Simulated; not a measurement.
Input

```yaml
crystal:
  lattice:
    - [-2.11429905, 2.11429905, 2.11429905]
    - [2.11429905, -2.11429905, 2.11429905]
    - [2.11429905, 2.11429905, -2.11429905]
  atoms:
    - { symbol: Ca, position: [0.0, 0.0, 0.0] }
hamiltonian:
  xc: lda
  pseudopotentials:
    kind: paw_fr
    paw:
      Ca: "pseudopotentials/Ca.paw"
basis:
  ecutwfc: 420
  fft_grid_basis: typed
kpoints:
  mp_grid: { grid: [11, 11, 11], shift: [0, 0, 0] }
magnetization:
  noncollinear: true
  spin_orbit: true
scf:
  occupations: { method: fermi_dirac, width: 0.1 }
output:
  write_density: true
  write_potential: true
  elf: true
  volumetric_format: npy
```

Output

```
Warning: the record states the generating functional pbe (its physics header spells it `PBE`), which answers neither for hamiltonian.xc's functional nor for the lda family's — results may be inconsistent (PPs are generated against a specific XC)
Engine: dft, aarch64-unknown-linux-gnu
Pseudopotentials: kind: paw_fr
Pseudopotential: Ca, paw_fr, valence charge 10, recommended cutoff 420 eV (normal) 
Functional definition: SPW92
  exchange = slater_x
  correlation = pw_c
non-collinear run that drives no moment, with spin-orbit: no starting moment large enough to seed its density (crystal.atoms[].spin), no starting occupations that ask for one, no magnetisation constraint and no magnetic field, so the semilocal B_xc is pinned to zero
Crystal: 1 atoms, lattice volume = 37.806 Å³
Basis set: ecut = 420 eV, 683 PW (Γ)
Bands: 18, of which v1, the nominal top of the filled ones, is band 10 counted from 1 (9 counted from 0)
Symmetry: 48 space group operations + 48 with time reversal
Magnetic group: BNS 229.141 (UNI 1643), of the structure as read, at distance tolerance 3.4e-5 Å
k-points: 56 of 1331
Projection manifold: j_resolved (fully-relativistic pseudo-atomic orbitals)
Non-local potential: Ca, projectors of the file, l = 0: 3, l = 1: 4, l = 2: 4
PAW form: soft (Blöchl's): semilocal exchange-correlation on the pseudo side does not see the compensation charge
PAW frozen core: Ca, regenerated for the run's functional, and the local potential with it (the file was generated under x = pbe(κ = 0.804, μ = 0.2195149727645171), c = pbe(β = 0.06672455060314922))
PAW one-centre angular grid: Ca, 110 points (default); XC on 64 Gauss nodes
Initial density: superposition of atomic densities (chi_scale 0.1, normalization cell)
Initial wavefunctions: pseudopotential atomic-orbital guess
Functional: x = slater, c = lda
SCF iter   1: F=—  HF=-1772.648845 eV  |F-HF|=—  |Δ(HF+E_count)|=         —  Δρ=5.52e-3  dr2=9.38e-3  dr2_m=0.00e0 (ungated)  ethr=3.10e-3  |M|=0.00e0 ∫|m|=0.00e0 μB  |m|>n=0.0e0 m-floor=0.0e0 τ_xc=0.0e0  β_m=0.30  ⟨swp⟩=6.5  Hψ=3012  notcnv=0  defer=2
spin=Noncollinear: Kerker preconditioning applied to the charge; magnetization (m_x, m_y, m_z) channels mix plain (no charge-response kernel on spin).
SCF iter   2: F=—  HF=-1772.648347 eV  |F-HF|=—  |Δ(HF+E_count)|=   4.98e-4  Δρ=4.24e-3  dr2=5.28e-3  dr2_m=0.00e0 (ungated)  ethr=9.38e-5  |M|=0.00e0 ∫|m|=0.00e0 μB  |m|>n=0.0e0 m-floor=0.0e0 τ_xc=0.0e0  β_m=0.65  ⟨swp⟩=1.0  Hψ=728  notcnv=0  defer=2
SCF iter   3: F=—  HF=-1772.648783 eV  |F-HF|=—  |Δ(HF+E_count)|=   4.36e-4  Δρ=7.64e-4  dr2=1.76e-4  dr2_m=0.00e0 (ungated)  ethr=5.28e-5  |M|=0.00e0 ∫|m|=0.00e0 μB  |m|>n=0.0e0 m-floor=0.0e0 τ_xc=0.0e0  β_m=0.82  ⟨swp⟩=3.0  Hψ=951  notcnv=0  defer=4
SCF iter   4: F=—  HF=-1772.648889 eV  |F-HF|=—  |Δ(HF+E_count)|=   1.07e-4  Δρ=1.46e-4  dr2=7.53e-6  dr2_m=0.00e0 (ungated)  ethr=1.76e-6  |M|=0.00e0 ∫|m|=0.00e0 μB  |m|>n=0.0e0 m-floor=0.0e0 τ_xc=0.0e0  β_m=0.91  ⟨swp⟩=1.9  Hψ=551  notcnv=0  defer=4
SCF iter   5: F=—  HF=-1772.648894 eV  |F-HF|=—  |Δ(HF+E_count)|=   4.55e-6  Δρ=2.95e-5  dr2=4.98e-7  dr2_m=0.00e0 (ungated)  ethr=7.53e-8  |M|=0.00e0 ∫|m|=0.00e0 μB  |m|>n=0.0e0 m-floor=0.0e0 τ_xc=0.0e0  β_m=0.96  ⟨swp⟩=1.9  Hψ=556  notcnv=0  defer=4
SCF iter   6: F=-1772.648894 eV  HF=-1772.648894 eV  |F-HF|=9.53e-9  |Δ(HF+E_count)|=   1.71e-8  Δρ=6.15e-6  dr2=2.26e-8  dr2_m=0.00e0 (ungated)  ethr=1.00e-9  |M|=0.00e0 ∫|m|=0.00e0 μB  |m|>n=0.0e0 m-floor=0.0e0 τ_xc=0.0e0  ⟨swp⟩=3.2  Hψ=1755  notcnv=0
SCF 1 converged in 6 iterations: F = -1772.648894 eV  dr2 = 2.26e-8
SCF converged after 6 iterations
Magnetization: |M| = 0.0000 μB,  M = (+0.0000, +0.0000, +0.0000) μB
Absolute magnetization: 0.0000 μB (∫|m|)
  site 0: m = (+0.0000, +0.0000, +0.0000) μB, |m| = 0.0000 μB  (R = 1.51 Å)
Free energy (F): -1772.648894 eV
Harris-Foulkes:  -1772.648894 eV  (|F-HF|=9.53e-9)
Internal energy: -1772.603997 eV  (E = F + TS)
E sigma→0 (E₀):  -1772.626446 eV
Entropy (-TS):   -0.044897 eV (-44.897 meV/atom)
Fermi energy:    5.554329 eV
--- Per-component energies (eV) ---
  E_band       = -165.745590
  E_kinetic    = 276.140608
  E_local      = -818.017707  (includes V_loc(G=0)·N_el)
  E_nonlocal   = 67.318350
  E_hartree    = 271.654272
  E_xc         = -134.082805
  E_vxc        = -168.514056  (∫ρ·V_xc dr)
  E_paw        = -816.266486  (= ΣΔE_a)
  E_vpaw       = -65.984712  (= ΣTr[D̂ρ^β])
  E_aug_tail   = -0.000005  (compensation charges beyond the density's cutoff)
  E_ewald      = -619.634099
  E_core_change = 0.283875  (= ΣΔE_core)
  E_smearing   = -0.044897  (= −TS)
  E_closure    = -0.000000  (closes the sum)
  Σ components = -1772.648894   (vs F -1772.648894, Δ=0.00e0)
--- Band table (eV; the first three rows and the last of 56) ---
  k-point 0: bands = ["-35.8497", "-35.8497", "-17.2456", "-17.2456", "-16.8578", "-16.8578", "-16.8578", "-16.8578", "1.3238", "1.3238", "7.9000", "7.9000", "7.9000", "7.9000", "7.9103", "7.9103", "9.1013", "9.1013"]
  k-point 1: bands = ["-35.8476", "-35.8476", "-17.2533", "-17.2533", "-16.8708", "-16.8708", "-16.8604", "-16.8604", "1.4883", "1.4883", "7.8007", "7.8007", "7.8392", "7.8392", "8.0324", "8.0324", "8.9823", "8.9823"]
  k-point 2: bands = ["-35.8420", "-35.8420", "-17.2749", "-17.2749", "-16.9046", "-16.9046", "-16.8670", "-16.8670", "1.9653", "1.9653", "7.5335", "7.5335", "7.5458", "7.5458", "8.4066", "8.4066", "8.8593", "8.8593"]
  k-point 55: bands = ["-35.8048", "-35.8048", "-17.3912", "-17.3912", "-17.0121", "-17.0121", "-17.0101", "-17.0101", "5.4488", "5.4488", "5.5177", "5.5177", "9.3467", "9.3467", "9.3741", "9.3741", "9.7171", "9.7171"]
```

Run time: the run behind this took 4 s of wall time on 2 threads (processor not recorded). The program was a development build.
